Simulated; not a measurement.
## Calculated with an electronic-structure code: MnAs, settings compared

Input:

```yaml
crystal:
  lattice:
    - [0.0, 2.63449699, 2.63449699]
    - [2.63449699, 0.0, 2.63449699]
    - [2.63449699, 2.63449699, 0.0]
  atoms:
    - { symbol: Mn, position: [0.0, 0.0, 0.0], spin: 4.0 }
    - { symbol: As, position: [0.5, 0.5, 0.5] }
kpoints:
  mp_grid: { grid: [6, 6, 6], shift: [0, 0, 0] }
magnetization:
  spin_polarized: true
scf:
  occupations: { method: gaussian, width: 0.0417 }
hamiltonian:
  pseudopotentials: { kind: paw }
  xc: r2scan
basis:
  ecutwfc: 500
output:
  forces: true
  stress: true
  eigenvalues: true
```

Run with:

```bash
dft run input.yaml --threads 1 --pin off --max-ram 2560MiB --backend cpu --events-out ev --progress --plain --runs-dir out
```

Origin of the cell: a known structure type with other elements, at an estimated volume, so it need not be a known compound.

Output of this run (shortened):

```
Pseudopotentials: kind: paw
Pseudopotential: Mn, paw, valence charge 15, recommended cutoff 500 eV (meta_gga), Mn.paw
Pseudopotential: As, paw, valence charge 15, recommended cutoff 500 eV (meta_gga), As.paw
Functional definition: r2SCAN
  exchange = r2scan_x(k0 = k0, k1 = k1, a1 = a1)
  correlation = r2scan_c
Crystal: 2 atoms, lattice volume = 36.570 Å³
Basis set: ecut = 500 eV, 941 PW (Γ), exchange–correlation on 120×120×120 points (64 copies of the dense FFT grid, shifted against one another)
Bands: 21, of which v1, the nominal top of the filled ones, is band 15 counted from 1 (14 counted from 0)
Symmetry: 48 space group operations
Space group: Fm-3m (ITA 225), of the structure as read, at distance tolerance 3.3e-5 Å
[… 10 lines left out …]
Starting moments: Σ|m| = 4 μB on 1 of 2 sites
Functional: x = r2scan, c = r2scan; τ floored in thin density (d = 2e-4 eV/Å³)
SCF iter   1: F=—  HF=-8768.863981 eV  Δρ=2.85e-2  dr2=2.26e-1  dr2_τ=3.25e-3  dr2_m=1.63e-1  M=3.944 μB ∫|m|=4.323 μB
SCF iter   2: F=—  HF=-8769.047277 eV  Δρ=1.58e-2  dr2=8.52e-2  dr2_τ=1.19e-3  dr2_m=2.04e-2  M=3.944 μB ∫|m|=4.498 μB
SCF iter   3: F=—  HF=-8768.939438 eV  Δρ=8.95e-3  dr2=7.67e-2  dr2_τ=1.21e-3  dr2_m=1.14e-4  M=3.944 μB ∫|m|=4.516 μB  defer=32
SCF iter   4: F=—  HF=-8769.138058 eV  Δρ=4.35e-3  dr2=1.03e-2  dr2_τ=3.14e-4  dr2_m=8.23e-4  M=3.944 μB ∫|m|=4.510 μB  defer=32  κ⁻¹=1.0e0(r=1)
SCF iter   5: F=—  HF=-8769.266779 eV  Δρ=2.77e-3  dr2=5.96e-3  dr2_τ=5.94e-5  dr2_m=5.58e-5  M=3.944 μB ∫|m|=4.510 μB  defer=31  κ⁻¹=4.3e-2(r=2)
[… 2 lines left out …]
SCF iter   8: F=—  HF=-8769.375722 eV  Δρ=1.29e-4  dr2=7.56e-6  dr2_τ=1.22e-7  dr2_m=1.31e-6  M=3.944 μB ∫|m|=4.489 μB  defer=31  κ⁻¹=4.9e-5(r=5)
SCF iter   9: F=—  HF=-8769.375759 eV  Δρ=5.40e-5  dr2=9.01e-7  dr2_τ=2.36e-8  dr2_m=2.84e-7  M=3.944 μB ∫|m|=4.491 μB  defer=31  κ⁻¹=1.5e-5(r=6)
SCF iter  10: F=—  HF=-8769.375778 eV  Δρ=1.66e-5  dr2=2.06e-7  dr2_τ=1.71e-9  dr2_m=1.68e-9  M=3.944 μB ∫|m|=4.492 μB  defer=31  κ⁻¹=6.3e-7(r=7)
SCF iter  11: F=—  HF=-8769.375781 eV  Δρ=7.48e-6  dr2=3.02e-8  dr2_τ=2.28e-10  dr2_m=2.84e-9  M=3.944 μB ∫|m|=4.492 μB  defer=31  κ⁻¹=9.2e-8(r=8)
SCF iter  12: F=-8769.375781 eV  HF=-8769.375781 eV  Δρ=4.52e-6  dr2=3.42e-8  dr2_τ=5.13e-11  dr2_m=1.61e-10  M=3.944 μB ∫|m|=4.492 μB
SCF 1 converged in 12 iterations: F = -8769.375781 eV  dr2 = 3.42e-8
this state was not tested for a lower state beside it, because the mixer in use, unlike msr1, does not test its closes by its own steps (another_mixer; see scf.mixing.algorithm and scf.lower_state_search)
SCF converged after 12 iterations
Magnetization: 3.9444 μB (16.9722 up, 13.0278 down)
Absolute magnetization: 4.4904 μB (∫|ρ↑−ρ↓|, with the PAW one-centre terms)
Spin contamination: 0.2528 ħ² per cell (⟨S²⟩ above its minimum at these occupations)
Per-site moments (μB) at R_I (Å): [(4.005027, 1.086730), (-0.191609, 1.086730)]
Free energy (F): -8769.375781 eV
Harris-Foulkes:  -8769.375781 eV  (|F-HF|=2.29e-8)
Internal energy: -8769.375471 eV  (E = F + TS)
E sigma→0 (E₀):  -8769.375626 eV
Entropy (-TS):   -0.000310 eV (-0.155 meV/atom)
Fermi energy:    12.283682 eV
--- Per-component energies (eV) ---
  E_band       = -521.182746
  E_kinetic    = 402.948274
  E_local      = -3659.079474  (includes V_loc(G=0)·N_el)
  E_nonlocal   = -418.770487
  E_hartree    = 1742.132866
  E_xc         = -182.095784
  E_vxc        = -242.842435  (∫ρ·V_xc dr)
  E_paw        = -3163.444912  (= ΣΔE_a)
  E_vpaw       = -102.866848  (= ΣTr[D̂ρ^β])
  E_aug_tail   = -0.000010  (compensation charges beyond the density's cutoff)
  E_vtau       = 15.154236  (kinetic-family band-sum trace: ∫τ·v_τ [+ j·A + Jᵃ·Aᵃ] dr)
  E_ewald      = -3489.325494
  E_core_change = -1.740451  (= ΣΔE_core)
  E_smearing   = -0.000310  (= −TS)
  Σ components = -8769.375781   (vs F -8769.375781, Δ=0.00e0)
--- Forces (eV/Å), atoms counted from 1 ---
  atom   1  Mn    -0.000000     0.000000    -0.000000
  atom   2  As     0.000000     0.000000     0.000000
  max |Σ_I F_I| component: 0.0 eV/Å
--- Stress (GPa, compression-positive) ---
       -2.442160       0.000000       0.000000
       -0.000000      -2.442160       0.000000
        0.000000       0.000000      -2.442160
  P = ⅓ Tr σ = -2.4422 GPa (-24.422 kbar)
```

The same input was run again with these changes:

1. `scf.occupations.width` 0.0417 → 0.15
2. `scf.lower_state_search` default → "off"; `accuracy` default → medium; `basis.ecutwfc` 500 → "29.4 Ry"
3. `basis.ecutrho_ratio` default → 9; `scf.initial_density.chi_scale` default → 0.3
4. `total_charge` default → 0.5; `scf.max_iter` default → 80

| run | end | SCF iterations | P (GPa) | max force component (eV/Å) | moment (μB) | ΔE(σ→0) (meV/atom) |
| --- | --- | --- | --- | --- | --- | --- |
| base | converged | 12 | -2.44 | 0.000 | 3.94 | 0 |
| 1 | converged | 13 | -2.37 | 0.000 | 3.95 | 0.16 |
| 2 | converged | 11 | -2.45 | 0.000 | 3.94 | 3.54 |
| 3 | converged | 12 | -2.44 | 0.000 | 3.94 | 0.00 |
| 4 | converged | 15 | – | 0.000 | 3.60 | – |

Energies are compared only where functional, datasets, charge and starting cell are the same.

Not properties of the system: run 4 (a charge that the system can't hold).

Caveats of the base run: one start, so the magnetic state may not be the lowest; the k mesh is coarse if the cell is a metal.

Run 2: the cutoff lies below the datasets' advice.
Run 4: charged cell with a uniform background, whose pressure depends on convention.

The base run took 6.8 s on 1 thread of Arm Neoverse V1, with other jobs on the host, peak memory 0.44 GiB, from the program's own first density.
